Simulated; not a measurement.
An input:

```yaml
crystal:
  lattice:
    - [0.0, 2.0229622709, 2.0229622709]
    - [2.0229622709, 0.0, 2.0229622709]
    - [2.0229622709, 2.0229622709, 0.0]
  atoms:
    - { symbol: Au, position: [0.0, 0.0, 0.0] }
hamiltonian:
  xc: lda
  pseudopotentials:
    kind: paw
    paw:
      Au: "pseudopotentials/Au.paw"
basis:
  ecutwfc: 420
  fft_grid_basis: typed
kpoints:
  mp_grid: { grid: [13, 13, 13], shift: [0, 0, 0] }
magnetization:
  spin_polarized: false
scf:
  occupations: { method: cold, width: 0.1 }
  lower_state_search: "off"
output:
  stress: true
  write_density: true
  write_potential: true
  elf: true
  volumetric_format: npy
```

and its output:

```
Warning: the record states the generating functional pbe (its physics header spells it `PBE`), which answers neither for hamiltonian.xc's functional nor for the lda family's — results may be inconsistent (PPs are generated against a specific XC)
Engine: dft, aarch64-unknown-linux-gnu
Pseudopotentials: kind: paw
Pseudopotential: Au, paw, valence charge 19, recommended cutoff 420 eV (normal) 
Functional definition: SPW92
  exchange = slater_x
  correlation = pw_c
Crystal: 1 atoms, lattice volume = 16.557 Å³
Basis set: ecut = 420 eV, 331 PW (Γ)
Bands: 14, of which v1, the nominal top of the filled ones, is band 10 counted from 1 (9 counted from 0)
Symmetry: 48 space group operations
Space group: Fm-3m (ITA 225), of the structure as read, at distance tolerance 2.5e-5 Å
k-points: 84 of 2197
Non-local potential: Au, projectors of the file, l = 0: 3, l = 1: 2, l = 2: 2, l = 3: 1
PAW form: soft (Blöchl's): semilocal exchange-correlation on the pseudo side does not see the compensation charge
PAW frozen core: Au, regenerated for the run's functional, and the local potential with it (the file was generated under x = pbe(κ = 0.804, μ = 0.2195149727645171), c = pbe(β = 0.06672455060314922))
PAW one-centre angular grid: Au, 590 points (default); XC on 64 Gauss nodes
Initial density: superposition of atomic densities (neutral atoms: chi_scale 0, normalization atom), corrected by the library's trained network
Initial wavefunctions: pseudopotential atomic-orbital guess
Functional: x = slater, c = lda
SCF iter   1: F=—  HF=-12864.960094 eV  |F-HF|=—  |Δ(HF+E_count)|=         —  Δρ=8.28e-3  dr2=7.39e-3  ethr=1.77e-3  ⟨swp⟩=4.7  Hψ=5928  notcnv=0
SCF iter   2: F=—  HF=-12864.958203 eV  |F-HF|=—  |Δ(HF+E_count)|=   1.89e-3  S|Δr|=    0.00e0  Δρ=4.02e-3  dr2=1.51e-3  ethr=3.89e-5  ⟨swp⟩=1.0  Hψ=1848  notcnv=0
SCF iter   3: F=—  HF=-12864.957673 eV  |F-HF|=—  |Δ(HF+E_count)|=   5.29e-4  S|Δr|=    0.00e0  Δρ=3.42e-4  dr2=5.61e-6  ethr=7.93e-6  ⟨swp⟩=2.3  Hψ=1540  notcnv=0
SCF iter   4: F=—  HF=-12864.957677 eV  |F-HF|=—  |Δ(HF+E_count)|=   3.92e-6  S|Δr|=    0.00e0  Δρ=3.91e-5  dr2=1.69e-7  ethr=2.95e-8  ⟨swp⟩=2.0  Hψ=1694  notcnv=0
SCF iter   5: F=-12864.957677 eV  HF=-12864.957677 eV  |F-HF|=3.46e-11  |Δ(HF+E_count)|=   1.04e-7  S|Δr|=    0.00e0  Δρ=2.86e-6  dr2=2.19e-10  ethr=5.26e-10  ⟨swp⟩=8.6  Hψ=7267  notcnv=0
SCF 1 converged in 5 iterations: F = -12864.957677 eV  dr2 = 2.19e-10
SCF converged after 5 iterations
Stability not checked: this state was not tested for a lower state beside it, because cold or Methfessel-Paxton smearing, or corrected tetrahedra, fill the levels in a way that the test cannot read (fill_not_monotonic; see scf.lower_state_search)
Free energy (F): -12864.957677 eV
Harris-Foulkes:  -12864.957677 eV  (|F-HF|=3.46e-11)
Internal energy: -12864.957263 eV  (E = F + TS)
E sigma→0 (E₀):  -12864.957539 eV
Entropy (-TS):   -0.000414 eV (-0.414 meV/atom)
Fermi energy:    21.114558 eV
--- Per-component energies (eV) ---
  E_band       = -201.479268
  E_kinetic    = 605.539162
  E_local      = -1667.151201  (includes V_loc(G=0)·N_el)
  E_nonlocal   = 81.302896
  E_hartree    = 710.619958
  E_xc         = -227.044887
  E_vxc        = -275.450451  (∫ρ·V_xc dr)
  E_paw        = -9423.393256  (= ΣΔE_a)
  E_vpaw       = -366.961093  (= ΣTr[D̂ρ^β])
  E_aug_tail   = 0.001366  (compensation charges beyond the density's cutoff)
  E_ewald      = -2945.354020
  E_core_change = 0.522718  (= ΣΔE_core)
  E_smearing   = -0.000414  (= −TS)
  E_closure    = 0.000000  (closes the sum)
  Σ components = -12864.957677   (vs F -12864.957677, Δ=0.00e0)
--- Stress (GPa, compression-positive) ---
       -0.083503       0.000000       0.000000
        0.000000      -0.083503      -0.000000
       -0.000000      -0.000000      -0.083503
  P = ⅓ Tr σ = -0.0835 GPa (-0.835 kbar)
--- Band table (eV; the first three rows and the last of 84) ---
  k-point 0: bands = ["-84.6380", "-35.8485", "-35.8485", "-35.8485", "10.8054", "16.2145", "16.2145", "16.2145", "17.8345", "17.8345", "35.5001", "39.5987", "39.5987", "39.5987"]
  k-point 1: bands = ["-84.6372", "-35.8628", "-35.8507", "-35.8507", "11.0175", "16.1438", "16.2881", "16.2881", "17.8014", "17.8014", "35.7552", "38.3874", "39.8606", "39.8606"]
  k-point 2: bands = ["-84.6350", "-35.9022", "-35.8566", "-35.8566", "11.6173", "15.9970", "16.4495", "16.4495", "17.7688", "17.7688", "35.7548", "36.6329", "40.5607", "40.5607"]
  k-point 83: bands = ["-84.6200", "-36.0234", "-36.0033", "-35.9413", "14.8808", "15.4765", "15.9058", "17.7119", "19.3712", "25.1853", "27.3745", "28.0307", "31.0452", "43.3775"]
```

Command:

```sh
dft run input.yaml --threads 2 --pin off --max-ram 5120MiB --backend cpu --events-out ev --progress --plain --runs-dir out
```

On 2 threads of Arm Neoverse V1 (shared host) this took about 0.97 s of wall time and 1.7 s of CPU time, with 0.27 GiB at the peak.
